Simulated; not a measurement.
A crystal relaxed with r2SCAN has space group R-3m:H (No. 166) and a = 4.671 Å, c = 24.011 Å.

```tsv
atom	site	x	y	z
Rb	3a	0.0000	0.0000	0.0000
Ag	3b	0.6667	0.3333	0.8333
Xx	6c	0.3333	0.6667	0.8999
```

r2SCAN gives an indirect gap of 2.77 eV, from T to Γ; the least direct gap is 2.88 eV at Γ. The HSE06 gap is indirect, 3.34 eV (T to Γ), below the direct gap of 3.46 eV at Γ. Meshes: r2SCAN 6×6×6, HSE06 4×4×4.

Question: Which element is Xx?
A. Br
B. F
C. I
D. Cl

Answer: C. Xx is I: RbAgI2, ordered on the rocksalt lattice (R-3m) with 4 atoms a cell. Rb has 6 I at 3.61 Å; Ag has 6 I at 3.14 Å; I has 3 Ag at 3.14 Å and 3 Rb at 3.61 Å.

Values at 0 K without nuclear motion; spin polarisation is off, and the phase may be a hypothetical one.

No spin-orbit coupling is included; it can move band edges with weight on the heavy atoms by tenths of an eV.

Timing: 6 timed runs behind this (inputs of 4 atoms) needed 11 s to 3.4 min of wall time each (median 47 s), on 2 threads of Arm Neoverse V1. The hosts were shared, so the times are rough. The program was a development build.
